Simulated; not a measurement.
## EuGa$_{2}$ under several functionals and dispersion corrections (calculated)

Starting cell:

```xyz
3
Lattice="4.3030 0.0000 0.0000 -2.1515 3.7265 0.0000 0.0000 0.0000 4.6087" Properties=species:S:1:pos:R:3 pbc="T T T"
Eu    0.0000    0.0000    0.0000
Ga    0.0000    2.4843    2.3044
Ga    2.1515    1.2422    2.3044
```

Plane waves and PAW, scalar-relativistic (no spin–orbit coupling), 8×8×6 k-mesh. Spin-polarised, started with parallel moments of up to 7.7 μB. In the setting of the table the starting cell (space group P6/mmm) has 4.303 × 4.303 × 4.609 Å, angles 90.0 / 90.0 / 120.0°. Each functional was followed to zero pressure with shape and atoms relaxed, then fitted over four more volumes within ±4 % of it.

Problem. What cell, stiffness and gap does each give?

Solution. 
| functional | V0 (Å³/atom) | cell | B0 (GPa) | B′ from the pressures | gap on the mesh | largest moment in an atom's sphere (μB) | cutoff (eV) |
| --- | --- | --- | --- | --- | --- | --- | --- |
| r2SCAN +U (Eu: 4.0 eV) | 24.73 | 4.276 × 4.276 × 4.685 Å, angles 90.0 / 90.0 / 120.0° | 48 | 4.0 | zero (metallic on this mesh) | 6.98 | 500 |
| PBE + D3(BJ)-ATM +U (Eu: 6.0 eV) | 24.42 | 4.291 × 4.291 × 4.596 Å, angles 90.0 / 90.0 / 120.0° | 46 | – | zero (metallic on this mesh) | 6.96 | 420 |
| RPBE +U (Eu: 6.0 eV) | 26.60 | 4.382 × 4.382 × 4.811 Å, angles 90.0 / 90.0 / 120.0° | 37 | – | zero (metallic on this mesh) | 6.99 | 420 |
| r2SCAN + D3(BJ)-ATM +U (Eu: 4.0 eV) | 24.35 | 4.260 × 4.260 × 4.647 Å, angles 90.0 / 90.0 / 120.0° | 50 | 4.0 | zero (metallic on this mesh) | 6.97 | 500 |

The volumes span 9.2 %, from r2SCAN + D3(BJ)-ATM +U (Eu: 4.0 eV) to RPBE +U (Eu: 6.0 eV). The stiffness doesn't follow the volume steadily: stiffest r2SCAN + D3(BJ)-ATM +U (Eu: 4.0 eV) (50 GPa at 24.35 Å³/atom), softest RPBE +U (Eu: 6.0 eV) (37 GPa at 26.60 Å³/atom), yet r2SCAN +U (Eu: 4.0 eV) is stiffer than PBE + D3(BJ)-ATM +U (Eu: 6.0 eV) in a larger cell (48 against 46 GPa). B′ is left blank where a third-order fit to these five points leaves it in doubt. Pairwise dispersion terms leave out the screening by a metal's electrons, and so tend to pull metals in too far. Adding D3(BJ)-ATM to r2SCAN pulls the cell in by 1.5 %. Of 5 runs of this kind 1 is left out: 1 is in doubt (a loose fit, a gap or moment that comes and goes along the fit, no cell at zero pressure, a state that may not be the lowest or a known fault).

Caveats: filled bands differ between k-points; not tested for a lower state; only parallel moments were run, and the real order may differ; state of the open shells carried from another run; the cell was built on a prototype listed for this compound, which may not be its ambient form.

Points behind the fit for r2SCAN + D3(BJ)-ATM +U (Eu: 4.0 eV):

| V (Å³/atom) | E − Emin (meV/atom) | P (GPa) |
| --- | --- | --- |
| 23.373 | 6.61 | 2.25 |
| 23.860 | 1.62 | 1.09 |
| 24.347 | 0.00 | 0.03 |
| 24.834 | 1.41 | -0.94 |
| 25.321 | 5.54 | -1.79 |

All four runs describe divalent Eu with a half-filled 4f shell, and the sphere moments barely respond to the change in cell. Formal transfer of two electrons per Eu gives each Ga four valence electrons, enough for a graphite-like net with σ and π bonding. The metallic result is compatible with this count, probably because Ga π bands overlap with Eu 5d states.

The volume hides a difference in shape: PBE with dispersion gives a shorter c but a longer a than either r2SCAN run. Stiffness, which fails to follow volume, does rise as a shortens in every row. This suggests that the covalent Ga net contributes strongly to the resistance to compression, though the differing functionals and U values could produce the same order. Within the r2SCAN pair, dispersion shortens c proportionally more than a, as expected if contacts between the nets are more compliant than the bonds within them. The nearly constant moments support the valence assignment but do not test the energy of the 4f states.

Timing: 27 of the runs behind this (inputs of 3 atoms) needed 3 to 39 s of wall time each (median 20 s), on 4 threads of Arm Neoverse V1. Among them: PBE+U single point (2 runs), 3 to 3.7 s each; PBE+U fixed-volume relaxation, 12 s; RPBE+U fixed-volume relaxation (6 runs), 7.4 to 20 s each; r2SCAN+U fixed-volume relaxation (6 runs), 24 to 37 s each. Launch command: `dft run input.yaml --threads 4 --pin off --max-ram 6144MiB --backend cpu --events-out ev --progress --plain --runs-dir out`. Each time covers all that its run computed. The hosts were shared, so the times are rough. The program was a development build.
